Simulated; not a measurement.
```cif
data_structure
_symmetry_space_group_name_H-M 'P 1'
_symmetry_Int_Tables_number 1
_cell_length_a 4.8677
_cell_length_b 4.8677
_cell_length_c 4.8677
_cell_angle_alpha 34.837
_cell_angle_beta 34.837
_cell_angle_gamma 34.837
_cell_volume 33.60
loop_
_atom_site_label
_atom_site_type_symbol
_atom_site_fract_x
_atom_site_fract_y
_atom_site_fract_z
_atom_site_occupancy
Rh1 Rh 0.00000 0.00000 0.00000 1
Li1 Li 0.50000 0.50000 0.50000 1
O1 O 0.25000 0.25000 0.25000 1
O2 O 0.75000 0.75000 0.75000 1
```

```json
{
 "orbitals": "PBE",
 "datasets": "hard PAW set made for 700 eV",
 "k mesh": "4×4×4",
 "empty bands": "216",
 "response cutoff": "200 eV",
 "wave cutoff": "700 eV",
 "frequencies": "plasmon pole, fitted at the program's default frequency",
 "q → 0 term": "analytic weight of Carrier, Rohra and Görling",
 "band sums": "cut at the band count",
 "spin-orbit coupling": "off"
}
```

Program: an electronic-structure code. The Kohn-Sham gap (from k = (0, 0, -0.5) to k = (0.25, 0.25, -0.5)) is 1.47 eV.

Question: Estimate the linearised G0W0 gap between these edges.

Answer: 2.88 eV, a change of +1.41 eV. The valence edge moves by -0.39 eV (Z = 0.80) and the conduction edge by +1.03 eV (Z = 0.80).

The cell is a model at fixed atoms and needn't be the relaxed known crystal. Points k are given in fractions of the reciprocal vectors. The mesh is coarse, so these are values at the stated settings, not converged ones. Band sums or response are cut, so the gap isn't at its basis limit. The gap is read on the mesh, and the crystal's band edges can lie off it.
